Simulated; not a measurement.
Level of theory: DFT PBE, scalar-relativistic, plane waves, PAW. All cells share a 420 eV cutoff and Γ-centred k meshes spaced at most about 0.3 Å⁻¹ (about 0.25 or finer for metals, 2π included). No spin polarisation.

These are static total energies at zero pressure.

Compare these two cells of Si3Sn, each relaxed at this level.

A.

```
CELL_PARAMETERS angstrom
4.06034 0.00000 0.00000
0.00000 4.06034 0.00000
0.00000 0.00000 5.79705
ATOMIC_POSITIONS crystal
Si 0.50000 0.00000 0.22469
Si 0.00000 0.50000 0.77531
Si 0.50000 0.50000 0.00000
Sn 0.00000 0.00000 0.50000
```

B.

```
CELL_PARAMETERS angstrom
3.56910 0.00000 0.00000
-1.78455 3.09093 0.00000
0.00000 0.00000 7.13950
ATOMIC_POSITIONS crystal
Si 0.00000 0.00000 0.00000
Si 0.33333 0.66667 0.19535
Si 0.33333 0.66667 0.80465
Sn 0.00000 0.00000 0.50000
```

**Question.** Which form is favoured at zero pressure, and by what margin per atom?

**Answer.** A is lower, by 244 meV/atom. A has Si and Sn ordered on diamond sites, space group P-4m2 (No. 115), 23.9 Å³/atom and a gap of 0.22 eV on its mesh; B has space group P-6m2 (No. 187), 19.7 Å³/atom and no gap. Counting Si atoms around Sn (those within 1.25 times the shortest such distance or 1.15 times the sum of covalent radii, 1.27 where that leaves under three; a plus sign parts nearer from farther groups; the shortest distance is added where it exceeds 1.18 times the sum of covalent radii), A has Sn 4 and B has Sn 6+2 from 3.0 Å. The lower one is the more open, so pressure narrows the difference. Even the lower one lies +0.13 eV/atom against the reference forms of the elements (uncorrected), so neither is stable at this level. In A, Si on a site of symmetry 2mm is surrounded by 2 Si at 2.41 Å and 2 Sn at 2.58 Å; Si on a site of symmetry -4m2 has 4 Si at 2.41 Å; Sn has 4 Si at 2.58 Å. In B, Si on a site of symmetry -6m2 is surrounded by 6 Si at 2.49 Å, 6 Si at 3.57 Å and 2 Sn at 3.57 Å; Si on a site of symmetry 3m is surrounded by 3 Si at 2.49 Å, 1 Si at 2.79 Å and 3 Sn at 3.00 Å; Sn has 6 Si at 3.00 Å, 6 Sn at 3.57 Å and 2 Si at 3.57 Å. Both come from invented guesses. Shaken at random and relaxed again, A came back.

Kohn–Sham gaps at this level usually fall short of measured ones. Cells without such a test can be saddle points.
